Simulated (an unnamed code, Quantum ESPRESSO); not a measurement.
# 1T-SrCl2, 1 layer in a field-effect set-up, part 3 of 7

Aim: where the induced charge goes and how the bands change when 1T-SrCl2, 1 layer is doped by a gate.

Quantum ESPRESSO 7.5; plane-wave DFT, PBE, PseudoDojo norm-conserving pseudopotentials; geometry by the unnamed code with PAW datasets.

So far. Step 3 (SCF with pw.x: neutral sheet, no gate): The run needed 17 iterations to bring the estimated error under 1e-07 Ry.

## 6. Bands along a path: neutral sheet, no gate

A bands run reads the converged density and follows the path given under K_POINTS.

File g0.bands.in:

```
&control
  prefix = 'g0.bands'
  outdir = './out'
  pseudo_dir = './pseudo'
  calculation = 'bands'
  tefield = .true.
  dipfield = .true.
/
&system
  ibrav = 0
  nat = 3
  ntyp = 2
  ecutwfc = 56
  ecutrho = 224
  occupations = 'smearing'
  smearing = 'fd'
  degauss = 0.004
  edir = 3
  emaxpos = 0.215711
  eopreg = 0.01
  eamp = 0.0
  nbnd = 18
/
&electrons
  conv_thr = 1e-07
  mixing_beta = 0.4
  electron_maxstep = 120
  mixing_mode = 'local-TF'
/
ATOMIC_SPECIES
  Cl  35.4500  Cl.dojo-sr-pbe-0.4.1-standard.upf
  Sr  87.6200  Sr.dojo-sr-pbe-0.4.1-standard.upf
CELL_PARAMETERS angstrom
  4.44633649874374 0.00000000000000 0.00000000000000
  -2.22316824937187 3.85064036168603 -0.00000000000000
  0.00000000000000 0.00000000000000 25.47084691020000
ATOMIC_POSITIONS crystal
  Cl  0.666666666667 0.333333333333 0.444946819158
  Sr  -0.000000000000 -0.000000000000 0.499999997951
  Cl  0.333333333333 0.666666666667 0.555053182891
K_POINTS crystal_b
4
  0.0000000000 0.0000000000 0.0000000000 14
  0.5000000000 0.0000000000 0.0000000000 14
  0.3333333333 0.3333333333 0.0000000000 14
  0.0000000000 0.0000000000 0.0000000000 1
```

On the command line:

```console
$ cp -r out/g0.save out/g0.bands.save
$ cp out/g0.xml out/g0.bands.xml
$ OMP_NUM_THREADS=1 mpirun -n 4 pw.x -nk 4 -in g0.bands.in > g0.bands.out
```

The program printed:

```text
[banner, memory and clock lines left out]
Program PWSCF v.7.5 starts

          URL

     Presently no symmetry can be used with electric field

     Atomic positions and unit cell read from directory:
     ./out/g0.bands.save/

     G-vector sticks info

     bravais-lattice index     =            0
     lattice parameter (alat)  =       8.4024  a.u.
     unit-cell volume          =    2942.8984 (a.u.)^3
     number of atoms/cell      =            3
     number of atomic types    =            2
     number of electrons       =        24.00
     number of Kohn-Sham states=           18
     kinetic-energy cutoff     =      56.0000  Ry
     charge density cutoff     =     224.0000  Ry
     Exchange-correlation= PBE
                           (   1   4   3   4   0   0   0)

     celldm(1)=   8.402358  celldm(2)=   0.000000  celldm(3)=   0.000000
     celldm(4)=   0.000000  celldm(5)=   0.000000  celldm(6)=   0.000000

     crystal axes: (cart. coord. in units of alat)
               a(1) = (   1.000000   0.000000   0.000000 )
               a(2) = (  -0.500000   0.866025  -0.000000 )
               a(3) = (   0.000000   0.000000   5.728502 )

     reciprocal axes: (cart. coord. in units 2 pi/alat)
               b(1) = (  1.000000  0.577350 -0.000000 )
               b(2) = (  0.000000  1.154701  0.000000 )
               b(3) = ( -0.000000  0.000000  0.174566 )

     PseudoPot. # 1 for Cl read from file:
     ./pseudo/Cl.dojo-sr-pbe-0.4.1-standard.upf
     Pseudo is Norm-conserving + core correction, Zval =  7.0
     Generated using ONCVPSP code by D. R. Hamann
     Using radial grid of 1028 points,  6 beta functions with:
                l(1) =   0
                l(2) =   0
                l(3) =   1
                l(4) =   1
                l(5) =   2
                l(6) =   2

     PseudoPot. # 2 for Sr read from file:
     ./pseudo/Sr.dojo-sr-pbe-0.4.1-standard.upf
     Pseudo is Norm-conserving + core correction, Zval = 10.0
     Generated using ONCVPSP code by D. R. Hamann
     Using radial grid of 1834 points,  6 beta functions with:
                l(1) =   0
                l(2) =   0
                l(3) =   1
                l(4) =   1
                l(5) =   2
                l(6) =   2

     atomic species   valence    mass     pseudopotential
     Cl                7.00    35.45000     Cl( 1.00)
     Sr               10.00    87.62000     Sr( 1.00)

     No symmetry found

   Cartesian axes

     site n.     atom                  positions (alat units)
         1        Cl     tau(   1) = (   0.5000000   0.2886751   2.5488787  )
         2        Sr     tau(   2) = (   0.0000000   0.0000000   2.8642509  )
         3        Cl     tau(   3) = (  -0.0000000   0.5773503   3.1796232  )

     number of k points=    43  Fermi-Dirac smearing, width (Ry)=  0.0040
                       cart. coord. in units 2pi/alat
        k(    1) = (   0.0000000   0.0000000   0.0000000), wk =   0.0465116
        k(    2) = (   0.0357143   0.0206197   0.0000000), wk =   0.0465116
        k(    3) = (   0.0714286   0.0412393   0.0000000), wk =   0.0465116
        k(    4) = (   0.1071429   0.0618590   0.0000000), wk =   0.0465116
        k(    5) = (   0.1428571   0.0824786   0.0000000), wk =   0.0465116
        k(    6) = (   0.1785714   0.1030983   0.0000000), wk =   0.0465116
        k(    7) = (   0.2142857   0.1237179   0.0000000), wk =   0.0465116
        k(    8) = (   0.2500000   0.1443376   0.0000000), wk =   0.0465116
        k(    9) = (   0.2857143   0.1649572   0.0000000), wk =   0.0465116
        k(   10) = (   0.3214286   0.1855769   0.0000000), wk =   0.0465116
        k(   11) = (   0.3571429   0.2061965   0.0000000), wk =   0.0465116
        k(   12) = (   0.3928571   0.2268162   0.0000000), wk =   0.0465116
        k(   13) = (   0.4285714   0.2474358   0.0000000), wk =   0.0465116
        k(   14) = (   0.4642857   0.2680555   0.0000000), wk =   0.0465116
        k(   15) = (   0.5000000   0.2886751   0.0000000), wk =   0.0465116
        k(   16) = (   0.4880952   0.3092948   0.0000000), wk =   0.0465116
        k(   17) = (   0.4761905   0.3299144   0.0000000), wk =   0.0465116
        k(   18) = (   0.4642857   0.3505341   0.0000000), wk =   0.0465116
        k(   19) = (   0.4523810   0.3711537   0.0000000), wk =   0.0465116
        k(   20) = (   0.4404762   0.3917734   0.0000000), wk =   0.0465116
        k(   21) = (   0.4285714   0.4123930   0.0000000), wk =   0.0465116
        k(   22) = (   0.4166667   0.4330127   0.0000000), wk =   0.0465116
        k(   23) = (   0.4047619   0.4536324   0.0000000), wk =   0.0465116
        k(   24) = (   0.3928571   0.4742520   0.0000000), wk =   0.0465116
        k(   25) = (   0.3809524   0.4948717   0.0000000), wk =   0.0465116
        k(   26) = (   0.3690476   0.5154913   0.0000000), wk =   0.0465116
        k(   27) = (   0.3571429   0.5361110   0.0000000), wk =   0.0465116
        k(   28) = (   0.3452381   0.5567306   0.0000000), wk =   0.0465116
        k(   29) = (   0.3333333   0.5773503   0.0000000), wk =   0.0465116
        k(   30) = (   0.3095238   0.5361110   0.0000000), wk =   0.0465116
        k(   31) = (   0.2857143   0.4948717   0.0000000), wk =   0.0465116
        k(   32) = (   0.2619048   0.4536324   0.0000000), wk =   0.0465116
        k(   33) = (   0.2380952   0.4123930   0.0000000), wk =   0.0465116
        k(   34) = (   0.2142857   0.3711537   0.0000000), wk =   0.0465116
        k(   35) = (   0.1904762   0.3299144   0.0000000), wk =   0.0465116
        k(   36) = (   0.1666667   0.2886751   0.0000000), wk =   0.0465116
        k(   37) = (   0.1428571   0.2474358   0.0000000), wk =   0.0465116
        k(   38) = (   0.1190476   0.2061965   0.0000000), wk =   0.0465116
        k(   39) = (   0.0952381   0.1649572   0.0000000), wk =   0.0465116
        k(   40) = (   0.0714286   0.1237179   0.0000000), wk =   0.0465116
        k(   41) = (   0.0476190   0.0824786   0.0000000), wk =   0.0465116
        k(   42) = (   0.0238095   0.0412393   0.0000000), wk =   0.0465116
        k(   43) = (   0.0000000   0.0000000   0.0000000), wk =   0.0465116

     Dense  grid:   166195 G-vectors     FFT dimensions: (  45,  45, 240)

     The potential is recalculated from file :
     ./out/g0.bands.save/charge-density

     Adding external electric field

     Computed dipole along edir(3) :
        Dipole                0.0001 Ry au,          0.0002 Debye
        Dipole field          0.0000 Ry au,

        Potential amp.       -0.0000 Ry
        Total length         47.6516 bohr

     Starting wfcs are   13 randomized atomic wfcs +    5 random wfcs

     Band Structure Calculation
[...]
1.8692   2.8494

          k = 0.3214 0.1856 0.0000 ( 20799 PWs)   bands (ev):

   -38.2414 -20.5211 -20.3512 -20.2367 -18.0822 -17.8660  -7.1749  -6.8612
    -6.6758  -6.3759  -6.2914  -5.9353   0.4074   1.4482   1.6496   1.9770
     1.9858   3.0541

          k = 0.3571 0.2062 0.0000 ( 20826 PWs)   bands (ev):

   -38.2407 -20.5534 -20.3352 -20.2403 -18.1019 -17.8284  -7.2352  -6.8351
    -6.6460  -6.3485  -6.3263  -5.9711   0.3705   1.5585   1.7962   2.1204
     2.1449   3.1623

          k = 0.3929 0.2268 0.0000 ( 20826 PWs)   bands (ev):

   -38.2400 -20.5800 -20.3211 -20.2432 -18.1218 -17.7947  -7.2891  -6.8080
    -6.6179  -6.3586  -6.3135  -6.0139   0.3380   1.6020   2.0028   2.2667
     2.2882   3.2191

          k = 0.4286 0.2474 0.0000 ( 20812 PWs)   bands (ev):

   -38.2396 -20.5996 -20.3102 -20.2454 -18.1380 -17.7687  -7.3312  -6.7837
    -6.5932  -6.3863  -6.2756  -6.0595   0.3129   1.6218   2.2150   2.4013
     2.4039   3.2686

          k = 0.4643 0.2681 0.0000 ( 20810 PWs)   bands (ev):

   -38.2393 -20.6117 -20.3033 -20.2468 -18.1484 -17.7524  -7.3578  -6.7666
    -6.5749  -6.4064  -6.2400  -6.1014   0.2970   1.6314   2.3614   2.4797
     2.5430   3.3030

          k = 0.5000 0.2887 0.0000 ( 20804 PWs)   bands (ev):

   -38.2392 -20.6157 -20.3009 -20.2473 -18.1520 -17.7468  -7.3669  -6.7604
    -6.5678  -6.4140  -6.2214  -6.1223   0.2916   1.6343   2.4042   2.5062
     2.6299   3.3062

          k = 0.4881 0.3093 0.0000 ( 20802 PWs)   bands (ev):

   -38.2392 -20.6148 -20.3009 -20.2491 -18.1500 -17.7481  -7.3644  -6.7632
    -6.5642  -6.4192  -6.2204  -6.1227   0.2987   1.6314   2.3341   2.5749
     2.6338   3.2818

          k = 0.4762 0.3299 0.0000 ( 20840 PWs)   bands (ev):

   -38.2392 -20.6119 -20.3007 -20.2545 -18.1442 -17.7517  -7.3570  -6.7711
    -6.5540  -6.4343  -6.2178  -6.1239   0.3197   1.6227   2.2321   2.6456
     2.6713   3.2609

          k = 0.4643 0.3505 0.0000 ( 20838 PWs)   bands (ev):

   -38.2391 -20.6073 -20.3004 -20.2632 -18.1347 -17.7576  -7.3448  -6.7825
    -6.5388  -6.4581  -6.2144  -6.1260   0.3540   1.6079   2.1313   2.6658
     2.7583   3.2472

          k = 0.4524 0.3712 0.0000 ( 20846 PWs)   bands (ev):

   -38.2390 -20.6008 -20.3000 -20.2751 -18.1219 -17.7658  -7.3280  -6.7957
    -6.5199  -6.4891  -6.2110  -6.1293   0.4009   1.5870   2.0359   2.6946
     2.8271   3.2429

          k = 0.4405 0.3918 0.0000 ( 20848 PWs)   bands (ev):

   -38.2389 -20.5926 -20.2995 -20.2896 -18.1061 -17.7760  -7.3070  -6.8094
    -6.5261  -6.4986  -6.2081  -6.1339   0.4592   1.5600   1.9470   2.7320
     2.8731   3.2515

          k = 0.4286 0.4124 0.0000 ( 20842 PWs)   bands (ev):

   -38.2389 -20.5828 -20.3064 -20.2990 -18.0879 -17.7882  -7.2822  -6.8227
    -6.5677  -6.4755  -6.2060  -6.1402   0.5275   1.5275   1.8650   2.7768
     2.8969   3.2754

          k = 0.4167 0.4330 0.0000 ( 20858 PWs)   bands (ev):

   -38.2387 -20.5715 -20.3251 -20.2984 -18.0677 -17.8020  -7.2542  -6.8349
    -6.6125  -6.4512  -6.2051  -6.1482   0.6042   1.4906   1.7894   2.8265
     2.9041   3.3133

          k = 0.4048 0.4536 0.0000 ( 20854 PWs)   bands (ev):

   -38.2386 -20.5588 -20.3450 -20.2978 -18.0463 -17.8173  -7.2236  -6.8456
    -6.6593  -6.4259  -6.2053  -6.1581   0.6876   1.4505   1.7196   2.8769
     2.9024   3.3620

          k = 0.3929 0.4743 0.0000 ( 20876 PWs)   bands (ev):

   -38.2385 -20.5449 -20.3657 -20.2972 -18.0240 -17.8336  -7.1913  -6.8544
    -6.7065  -6.3998  -6.2068  -6.1701   0.7754   1.4093   1.6544   2.8985
     2.9223   3.4184

          k = 0.3810 0.4949 0.0000 ( 20858 PWs)   bands (ev):

   -38.2384 -20.5300 -20.3867 -20.2967 -18.0016 -17.8509  -7.1585  -6.8612
    -6.7525  -6.3732  -6.2095  -6.1841   0.8651   1.3694   1.5927   2.8970
     2.9568   3.4801

          k = 0.3690 0.5155 0.0000 ( 20864 PWs)   bands (ev):

   -38.2384 -20.5143 -20.4074 -20.2962 -17.9796 -17.8686  -7.1270  -6.8658
    -6.7951  -6.3462  -6.2136  -6.1997   0.9526   1.3346   1.5332   2.9011
     2.9763   3.5444

          k = 0.3571 0.5361 0.0000 ( 20892 PWs)   bands (ev):

   -38.2383 -20.4979 -20.4276 -20.2959 -17.9586 -17.8864  -7.0994  -6.8683
    -6.8315  -6.3194  -6.2191  -6.2162   1.0300   1.3124   1.4749   2.9121
     2.9802   3.6070

          k = 0.3452 0.5567 0.0000 ( 20896 PWs)   bands (ev):

   -38.2382 -20.4812 -20.4467 -20.2957 -17.9389 -17.9041  -7.0797  -6.8689
    -6.8572  -6.2951  -6.2311  -6.2259   1.0822   1.3171   1.4172   2.9299
     2.9709   3.6596

          k = 0.3333 0.5774 0.0000 ( 20898 PWs)   bands (ev):

   -38.2382 -20.4644 -20.4643 -20.2956 -17.9215 -17.9208  -7.0726  -6.8679
    -6.8674  -6.2832  -6.2343  -6.2339   1.0978   1.3593   1.3594   2.9519
     2.9519   3.6833

          k = 0.3095 0.5361 0.0000 ( 20902 PWs)   bands (ev):

   -38.2383 -20.4941 -20.4314 -20.2958 -17.9523 -17.8928  -7.0935  -6.8615
    -6.8453  -6.3099  -6.2545  -6.1886   1.0727   1.2437   1.4971   2.8960
     2.9806   3.5818

          k = 0.2857 0.4949 0.0000 ( 20892 PWs)   bands (ev):

   -38.2385 -20.5147 -20.4017 -20.2960 -17.9771 -17.8762  -7.1265  -6.8538
    -6.8007  -6.3445  -6.2796  -6.1297   1.0425   1.1302   1.6245   2.8214
     2.8904   3.4764

          k = 0.2619 0.4536 0.0000 ( 20872 PWs)   bands (ev):

   -38.2389 -20.5247 -20.3789 -20.2942 -17.9937 -17.8731  -7.1468  -6.8498
    -6.7605  -6.3680  -6.3081  -6.0706   1.0233   1.0275   1.7052   2.6517
     2.7181   3.4844

          k = 0.2381 0.4124 0.0000 ( 20876 PWs)   bands (ev):

   -38.2395 -20.5234 -20.3673 -20.2874 -18.0007 -17.8842  -7.1477  -6.8536
    -6.7335  -6.3731  -6.3377  -6.0151   0.9280   1.0284   1.7223   2.3706
     2.5782   3.4550

          k = 0.2143 0.3712 0.0000 ( 20848 PWs)   bands (ev):

   -38.2403 -20.5105 -20.3680 -20.2752 -17.9976 -17.9095  -7.1297  -6.8657
    -6.7222  -6.3651  -6.3581  -5.9662   0.8486   1.0362   1.6702   2.1009
     2.4179   3.2586

          k = 0.1905 0.3299 0.0000 ( 20846 PWs)   bands (ev):

   -38.2411 -20.4869 -20.3776 -20.2610 -17.9851 -17.9478  -7.0979  -6.8821
    -6.7252  -6.3855  -6.3263  -5.9271   0.7888   1.0271   1.5691   1.8621
     2.2581   3.0554

          k = 0.1667 0.2887 0.0000 ( 20812 PWs)   bands (ev):

   -38.2421 -20.4536 -20.3921 -20.2478 -17.9971 -17.9647  -7.0618  -6.8973
    -6.7387  -6.3919  -6.2836  -5.9006   0.7513   0.9556   1.4773   1.6637
     2.1025   2.8454

          k = 0.1429 0.2474 0.0000 ( 20800 PWs)   bands (ev):

   -38.2431 -20.4128 -20.4092 -20.2366 -18.0545 -17.9389  -7.0331  -6.9069
    -6.7584  -6.3760  -6.2361  -5.8888   0.7382   0.7974   1.4285   1.5099
     1.9608   2.6435

          k = 0.1190 0.2062 0.0000 ( 20786 PWs)   bands (ev):

   -38.2441 -20.4271 -20.3673 -20.2276 -18.1162 -17.9104  -7.0207  -6.9084
    -6.7810  -6.3330  -6.1887  -5.8917   0.5898   0.7508   1.3779   1.3997
     1.8645   2.4655

          k = 0.0952 0.1650 0.0000 ( 20774 PWs)   bands (ev):

   -38.2451 -20.4441 -20.3207 -20.2208 -18.1776 -17.8820  -7.0246  -6.9019
    -6.8040  -6.2674  -6.1452  -5.9074   0.3744   0.7891   1.2898   1.3274
     1.8306   2.3204

          k = 0.0714 0.1237 0.0000 ( 20768 PWs)   bands (ev):

   -38.2459 -20.4589 -20.2773 -20.2157 -18.2336 -17.8567  -7.0379  -6.8891
    -6.8252  -6.1924  -6.1087  -5.9313   0.1780   0.8498   1.1865   1.2828
     1.8306   2.2125

          k = 0.0476 0.0825 0.0000 ( 20734 PWs)   bands (ev):

   -38.2465 -20.4703 -20.2416 -20.2123 -18.2789 -17.8367  -7.0531  -6.8742
    -6.8424  -6.1241  -6.0815  -5.9567   0.0209   0.9237   1.0985   1.2540
     1.8343   2.1422

          k = 0.0238 0.0412 0.0000 ( 20710 PWs)   bands (ev):

   -38.2468 -20.4775 -20.2180 -20.2104 -18.3084 -17.8239  -7.0643  -6.8621
    -6.8536  -6.0766  -6.0650  -5.9758  -0.0808   0.9917   1.0416   1.2320
     1.8330   2.1053

          k = 0.0000 0.0000 0.0000 ( 20677 PWs)   bands (ev):

   -38.2470 -20.4799 -20.2097 -20.2097 -18.3187 -17.8195  -7.0684  -6.8574
    -6.8574  -6.0597  -6.0597  -5.9828  -0.1160   1.0221   1.0221   1.2212
     1.8314   2.0942

     XML data file, pseudopotentials, collected wavefunctions

```

Read from the output:

```
valence top, on the run's zero       : -5.889 eV
conduction bottom, on the run's zero : -0.1160 eV
gap by band count                    : 5.773 eV
```

Band numbers count within the set of bands kept for display. The electronic bands at the labelled points (eV, zero at the highest filled level of the SCF mesh; v1 is the highest filled band, c1 the lowest empty one):

```
  point     v4     v3     v2     v1    c1    c2    c3
      Γ  -0.97  -0.17  -0.17  -0.09  5.77  6.91  6.91
halfway  -0.85  -0.49  -0.33  -0.01  6.36  6.96  7.36
      M  -0.68  -0.52  -0.33  -0.23  6.18  7.52  8.29
halfway  -0.72  -0.56  -0.31  -0.26  6.49  7.38  7.68
      K  -0.98  -0.39  -0.34  -0.34  6.99  7.25  7.25
halfway  -0.85  -0.50  -0.39  -0.01  6.64  6.85  7.37
      Γ  -0.97  -0.17  -0.17  -0.09  5.77  6.91  6.91
```

The electronic bands as a text plot (rows in eV):

```
    8.1 |               +++++++++
    7.7 |            +++++++++++ +++++      +++++++
    7.3 |     ++++++++++        ++++++++++++       ++++++++++
    6.9 |+++++++++++                  ++++++++++++++++++ ++++++++
    6.5 |       ++++++++        ++++++              +++++++
    6.1 |  +++++        ++++++++                           +++
    5.6 |++                                                   +++
    5.2 |
    4.8 |
    4.4 |
    4.0 |
    3.6 |
    3.2 |
    2.8 |
    2.4 |
    2.0 |
    1.6 |
    1.2 |
    0.8 |
    0.4 |
   -0.1 |**************************         *********************
   -0.5 |    ************************************************
   -0.9 |********************************************************
   -1.3 |********************************************************
         Γ                   M           K                      Γ
```

Along this path the valence top lies between K and Γ and the conduction bottom at Γ.

(Continued in part 4 of 7.)

[Logs are printed without paths, hosts, clocks, repeated set-up lines and the standing remarks that a program may print on its own settings, such as how far it seeks lower states.]

[Hosts, paths, dates, database ids (printed as entryN), source tags and the programs' standing remarks are cut or masked in the printed files.]

[Maps of the electrostatic potential energy from the unnamed code leave out the sawtooth potential of an applied field or a dipole correction, so their vacuum need not be flat; planar profiles and work functions include it.]
